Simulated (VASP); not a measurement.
# Settings for BaS: band structure

BaS, Fm-3m (no. 225), 2 atoms in the cell. LDA; PAW potentials Ba_sv, S (LDA set). VASP 6.6.1.

Wanted: band energies at the path's corners within 0.1 eV; smallest gap over path and mesh within 0.05 eV.

What the run is for: bands; Route: KPOINTS_OPT.

Caution: the series after EDIFF ran at its loose choice, so their scatter is partly unfinished convergence.

Band energies at the path's corners: the two highest filled and two next bands alone, counted from the valence top.

POSCAR:
```
BaS
1.0
    0.0000000000      3.1937500000      3.1937500000
    3.1937500000      0.0000000000      3.1937500000
    3.1937500000      3.1937500000      0.0000000000
Ba S
1 1
Direct
    0.0000000000      0.0000000000      0.0000000000
    0.5000000000      0.5000000000      0.5000000000
```

The series start from Plane-wave cutoff (eV): 300; k-point mesh: 5 × 5 × 5; Electronic threshold (eV): 1e-6; Precision mode (PREC): Accurate; Bands in all (NBANDS): 20. Each series keeps the choices made before it, and each single choice may use up half of a tolerance.

## Plane-wave cutoff (eV)

| Plane-wave cutoff (eV) | Band energies at the path's corners, largest deviation (eV) | Smallest gap over path and mesh (eV) | Time (s) |
|---|---|---|---|
| 210 | 0.01 | 1.900 | 17 |
| 260 | 0.00 | 1.902 | 18 |
| 300 | 0.00 | 1.901 | 50 |
| 340 | 0.00 | 1.901 | 52 |
| 420 | 0.00 | 1.901 | 54 |
| 520 (reference) | 0.00 | 1.901 | 70 |

Chosen: 210, the loosest value from which every tighter one stays within half of the tolerance.

## k-point mesh

| k-point mesh | Band energies at the path's corners, largest deviation (eV) | Smallest gap over path and mesh (eV) | Time (s) |
|---|---|---|---|
| 2 × 2 × 2 | 0.22 | 1.694 | 14 |
| 3 × 3 × 3 | 0.03 | 1.870 | 14 |
| 4 × 4 × 4 | 0.01 | 1.895 | 15 |
| 5 × 5 × 5 | 0.00 | 1.900 | 17 |
| 6 × 6 × 6 | 0.00 | 1.903 | 18 |
| 8 × 8 × 8 (reference) | 0.00 | 1.902 | 22 |

Chosen: 4 × 4 × 4.

## Electronic threshold (eV)

| Electronic threshold (eV) | Band energies at the path's corners, largest deviation (eV) | Smallest gap over path and mesh (eV) | Time (s) |
|---|---|---|---|
| 0.001 | 0.01 | 1.887 | 5.5 |
| 0.0001 | 0.00 | 1.895 | 7.0 |
| 1e-5 | 0.00 | 1.895 | 6.7 |
| 1e-6 | 0.00 | 1.895 | 8.8 |
| 1e-7 (reference) | 0.00 | 1.895 | 8.0 |

Chosen: 0.001.

## Precision mode (PREC)

| Precision mode (PREC) | Band energies at the path's corners, largest deviation (eV) | Smallest gap over path and mesh (eV) | Time (s) |
|---|---|---|---|
| SingleN | 0.00 | 1.887 | 3.1 |
| Normal | 0.00 | 1.887 | 3.5 |
| Accurate (reference) | 0.00 | 1.887 | 5.5 |

Chosen: SingleN.

## Bands in all (NBANDS)

| Bands in all (NBANDS) | Band energies at the path's corners, largest deviation (eV) | Smallest gap over path and mesh (eV) | Time (s) |
|---|---|---|---|
| 10 | 0.04 | 1.887 | 2.3 |
| 11 | 0.00 | 1.887 | 2.4 |
| 12 | 0.01 | 1.892 | 2.3 |
| 14 | 0.00 | 1.892 | 2.6 |
| 20 | 0.01 | 1.887 | 3.1 |
| 30 (reference) | 0.00 | 1.887 | 3.7 |

Chosen: 10.

## All choices together

| Input | Band energies at the path's corners, largest deviation (eV) | Smallest gap over path and mesh (eV) | Time (s) |
|---|---|---|---|
| the program's defaults (naive) | 0.01 | 1.898 | 12 |
| chosen settings | 0.03 | 1.887 | 2.3 |
| reference settings throughout | 0.00 | 1.903 | 290 |

The tolerance is met.

## The input

INCAR:
```
GGA = CA
ISMEAR = 0
SIGMA = 0.03
LWAVE = False
LCHARG = False
NBANDS = 10
PREC = SingleN
LASPH = True
LREAL = False
ALGO = Normal
EDIFF = 0.001
NELM = 120
GGA_COMPAT = False
ENCUT = 210
EFERMI = MIDGAP
```

KPOINTS:
```
Automatic mesh
0
Gamma
  4 4 4
  0 0 0
```

KPOINTS_OPT:
```
path GXWKGLUWLK,UX
5
line-mode
reciprocal
 0.0000000000  0.0000000000  0.0000000000  G
 0.5000000000  0.0000000000  0.5000000000  X

 0.5000000000  0.0000000000  0.5000000000  X
 0.5000000000  0.2500000000  0.7500000000  W

 0.5000000000  0.2500000000  0.7500000000  W
 0.3750000000  0.3750000000  0.7500000000  K

 0.3750000000  0.3750000000  0.7500000000  K
 0.0000000000  0.0000000000  0.0000000000  G

 0.0000000000  0.0000000000  0.0000000000  G
 0.5000000000  0.5000000000  0.5000000000  L

 0.5000000000  0.5000000000  0.5000000000  L
 0.6250000000  0.2500000000  0.6250000000  U

 0.6250000000  0.2500000000  0.6250000000  U
 0.5000000000  0.2500000000  0.7500000000  W

 0.5000000000  0.2500000000  0.7500000000  W
 0.5000000000  0.5000000000  0.5000000000  L

 0.5000000000  0.5000000000  0.5000000000  L
 0.3750000000  0.3750000000  0.7500000000  K

 0.6250000000  0.2500000000  0.6250000000  U
 0.5000000000  0.0000000000  0.5000000000  X
```

Commands:
```
cat potpaw_LDA.64/Ba_sv/POTCAR potpaw_LDA.64/S/POTCAR > POTCAR
mpirun -np 1 vasp_std > vasp.out
```

The naive input happens to agree within the tolerance here, in 12 s.

Limits: LDA gaps are mostly well below measured ones; spin-orbit coupling is off, though it shifts bands of the heavy elements by a tenth of an eV or more; 5 points a segment give these numbers, but are too few to draw the bands.

The chosen input took VASP 6.6.1 2.3 s on 1 core (Intel Xeon Platinum 8488C (Sapphire Rapids)), a shared host.

## An input that fails: one k point for a small cell

It runs to its end, but against the unchanged starting input it is off by 1.69 eV in the band energies at the path's corners, 1.604 eV in the smallest gap over path and mesh.

k mesh: 5 × 5 × 5 becomes 1 × 1 × 1.

Changes against the starting input:
```
- NELM = 120
+ NELM = 50
```
